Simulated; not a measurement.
KI (zincblende) at its r2SCAN geometry, run in a PAW code at 4 levels of theory. Values at 0 K without nuclear motion; spin polarisation is off, and the phase may be a hypothetical one.

The LDA input:
```yaml
crystal:
  lattice:
    - [0.0, 3.9658927787, 3.9658927787]
    - [3.9658927787, 0.0, 3.9658927787]
    - [3.9658927787, 3.9658927787, 0.0]
  atoms:
    - { symbol: K, position: [0.0, 0.0, 0.0] }
    - { symbol: I, position: [0.25, 0.25, 0.25] }
kpoints:
  mp_grid: { grid: [6, 6, 6] }
  band_path:
    path:
      - [0.0, 0.0, 0.0]
      - [-0.5, -0.5, 0.0]
      - [-0.375, -0.375, 0.25]
      - [-0.375, 0.0, 0.375]
      - [0.0, 0.0, 0.5]
      - [-0.5, -0.25, 0.25]
      - [0.0, 0.145833, -0.145833]
    npoints: 1
hamiltonian:
  xc: lda
scf:
  occupations: { method: fixed }
  n_extra_bands: 4
output:
  forces: true
  stress: true
  eigenvalues: true
```

Main results, then, where recorded, the levels near the gap in eV from the Fermi energy (columns number the bands from 0), one row a point of the path (Γ, X, U, K, L, W, K–Γ (0.61)):
```
Crystal: 2 atoms, lattice volume = 124.754 Å³
Symmetry: 24 space group operations
Space group: F-43m (ITA 216)
```
```
Basis set: ecut = 420 eV, 2421 PW (Γ)
k-points: 16 of 216 (time reversal used)
SCF 1 converged in 6 iterations: F = -8854.726558 eV  dr2 = 5.79e-9
Free energy (F): -8854.726558 eV
Fermi energy:    -0.543138 eV
--- Stress (GPa, compression-positive) ---
       -0.828428       0.000000       0.000000
        0.000000      -0.828428       0.000000
        0.000000       0.000000      -0.828428
  P = ⅓ Tr σ = -0.8284 GPa (-8.284 kbar)
```
```tsv
band_9	band_10	band_11	band_12	band_13	band_14	band_15
-10.120	-0.004	-0.004	-0.004	3.644	7.389	7.389
-9.980	-0.511	-0.062	-0.062	5.062	6.043	7.648
-9.983	-0.403	-0.205	-0.042	5.358	6.139	7.293
-9.983	-0.403	-0.205	-0.042	5.358	6.139	7.293
-10.014	-0.491	-0.010	-0.010	5.413	6.251	6.941
-9.980	-0.335	-0.259	-0.074	5.383	6.270	7.203
-10.069	-0.239	-0.044	0.000	4.427	6.891	7.008
```

LDA gives an indirect gap of 3.64 eV, from K–Γ (0.61 of the way from K) to Γ; the least direct gap is 3.65 eV at Γ. Least and direct gap differ so little that the kind isn't settled.

Problem. Another run on the same cell gave
```
Basis set: ecut = 420 eV, 2421 PW (Γ)
k-points: 8 of 64 (time reversal used)
SCF 1 stopped early in 2 iterations: F = -9053.517692 eV  dr2 = 5.75e-5
SCF 2 stopped early in 5 iterations: F = -9059.238018 eV  dr2 = 3.12e-7
hybrid outer 1: dexx = +2.425e-3 eV, tail = 6.22e-6 eV
SCF 3 converged in 4 iterations: F = -9059.238020 eV  dr2 = 3.71e-9
hybrid outer 2: dexx = +7.015e-8 eV, tail = 1.06e-8 eV, Δε = 2.42e-3 eV
Free energy (F): -9059.238020 eV
Fermi energy:    -1.009019 eV
--- Stress (GPa, compression-positive) ---
        0.088551       0.000000       0.000000
        0.000000       0.088551       0.000000
        0.000000       0.000000       0.088551
  P = ⅓ Tr σ = 0.0886 GPa (0.886 kbar)
```
```tsv
band_9	band_10	band_11	band_12	band_13	band_14	band_15
-10.849	0.000	0.000	0.000	4.882	8.782	8.782
-10.700	-0.497	-0.066	-0.066	6.224	7.283	9.036
-10.703	-0.390	-0.202	-0.045	6.539	7.378	8.655
-10.703	-0.390	-0.202	-0.045	6.539	7.378	8.655
-10.736	-0.477	-0.010	-0.010	6.662	7.500	8.219
-10.700	-0.323	-0.257	-0.075	6.569	7.510	8.573
-10.795	-0.220	-0.042	0.002	5.656	8.210	8.287
```
Which level of theory and mesh gave it?

Solution. It is HSE06, judged by the exchange loop and the size of the gap (a near hybrid could fit too), on 4×4×4; the blocks that differ from the first input, but for the band path:
```yaml
kpoints:
  mp_grid: { grid: [4, 4, 4] }
hamiltonian:
  xc: hse06
```
HSE06 gives an indirect gap of 4.880 eV, from K–Γ (0.61 of the way from K) to Γ; the least direct gap is 4.882 eV at Γ. Least and direct gap differ so little that the kind isn't settled. The mean stress, +0.1 GPa, is small, and the program warns that its thresholds are loose for a hybrid's stress.

Problem. In the first input these blocks are replaced (the band path and keys that only write files left aside):
```yaml
kpoints:
  mp_grid: { grid: [4, 4, 4] }
hamiltonian:
  xc: pbe0
```
What comes out?

Solution.
```
Basis set: ecut = 420 eV, 2421 PW (Γ)
k-points: 8 of 64 (time reversal used)
SCF 1 stopped early in 2 iterations: F = -9053.517709 eV  dr2 = 5.72e-5
SCF 2 stopped early in 5 iterations: F = -9058.584003 eV  dr2 = 1.44e-6
hybrid outer 1: dexx = +3.719e-3 eV, tail = 9.97e-6 eV
SCF 3 converged in 4 iterations: F = -9058.584013 eV  dr2 = 6.01e-9
hybrid outer 2: dexx = +1.000e-7 eV, tail = 1.61e-8 eV, Δε = 3.50e-3 eV
Free energy (F): -9058.584013 eV
Fermi energy:    -1.392458 eV
--- Stress (GPa, compression-positive) ---
        0.088957       0.000000       0.000000
        0.000000       0.088957       0.000000
        0.000000       0.000000       0.088957
  P = ⅓ Tr σ = 0.0890 GPa (0.890 kbar)
```
```tsv
band_9	band_10	band_11	band_12	band_13	band_14	band_15
-10.882	0.000	0.000	0.000	5.596	9.544	9.544
-10.731	-0.513	-0.070	-0.070	6.947	8.020	9.796
-10.734	-0.403	-0.211	-0.048	7.265	8.116	9.412
-10.734	-0.403	-0.211	-0.048	7.265	8.116	9.412
-10.768	-0.495	-0.012	-0.012	7.393	8.235	8.969
-10.731	-0.333	-0.268	-0.080	7.295	8.249	9.332
-10.827	-0.228	-0.044	0.002	6.379	8.963	9.032
```
With PBE0 the valence top lies at K–Γ (0.61 of the way from K) and the conduction bottom at Γ, 5.59 eV higher; the smallest vertical gap, at Γ, is 5.60 eV. Least and direct gap differ so little that the kind isn't settled. The mean stress, +0.1 GPa, is small, and the program warns that its thresholds are loose for a hybrid's stress.

Problem. Another run on the same cell gave
```
Basis set: ecut = 500 eV, 3143 PW (Γ)
k-points: 8 of 64 (time reversal used)
SCF 1 stopped early in 2 iterations: F = -9073.649971 eV  dr2 = 5.37e-4
SCF 2 stopped early in 5 iterations: F = -9073.778390 eV  dr2 = 3.17e-7
hybrid outer 1: dexx = +1.129e-3 eV, tail = 7.69e-6 eV
SCF 3 converged in 3 iterations: F = -9073.778415 eV  dr2 = 3.91e-9
hybrid outer 2: dexx = +1.087e-7 eV, tail = 1.22e-8 eV, Δε = 2.24e-3 eV
Free energy (F): -9073.778415 eV
Fermi energy:    -1.604889 eV
--- Stress (GPa, compression-positive) ---
       -0.031719       0.000000       0.000000
        0.000000      -0.031719       0.000000
        0.000000       0.000000      -0.031719
  P = ⅓ Tr σ = -0.0317 GPa (-0.317 kbar)
```
```tsv
band_9	band_10	band_11	band_12	band_13	band_14	band_15
-11.100	0.000	0.000	0.000	5.848	9.924	9.924
-10.943	-0.513	-0.072	-0.072	7.124	8.338	10.258
-10.946	-0.401	-0.215	-0.050	7.450	8.420	9.859
-10.946	-0.401	-0.215	-0.050	7.450	8.420	9.859
-10.981	-0.497	-0.012	-0.012	7.715	8.442	9.297
-10.943	-0.326	-0.275	-0.083	7.480	8.540	9.734
-11.043	-0.228	-0.044	0.002	6.635	9.301	9.345
```
Which level of theory and mesh gave it?

Solution. It is r2SCAN0, judged by the exchange loop and the size of the gap (a near hybrid could fit too), on 4×4×4; the blocks that differ from the first input, but for the band path:
```yaml
kpoints:
  mp_grid: { grid: [4, 4, 4] }
hamiltonian:
  xc: r2scan0
```
r2SCAN0 gives an indirect gap of 5.847 eV, from K–Γ (0.61 of the way from K) to Γ; the least direct gap is 5.848 eV at Γ. Least and direct gap differ so little that the kind isn't settled. The mean stress, 0.0 GPa, is small, and the program warns that its thresholds are loose for a hybrid's stress.

Small level splittings and stresses of the hybrids carry the error of their coarser meshes.

Totals of different functionals can't be compared.

Spin-orbit coupling is left out, which matters wherever the heavy atoms make up the band edges.

The meshes of the hybrids are coarse, so their gaps aren't converged to the digits shown.

For some runs the program warns that the potential is rough where the density is thin, which bears on empty states near the vacuum.

Wall-clock times with 2 atoms in the input: LDA single point, 2.6 s; PBE band structure, 5.2 s; PBE relaxation, 7.9 s; r2SCAN relaxation, 19 s; PBE0 single point, 57 s; HSE06 single point, 58 s; r2SCAN0 single point, 78 s. They ran on 2 threads of Arm Neoverse V1. Launch command: `dft run input.yaml --threads 2 --pin off --max-ram 2211MiB --backend cpu --events-out ev --progress --plain --runs-dir out`. Each time covers all that its run computed. The hosts were shared with other jobs. The program was a development build.
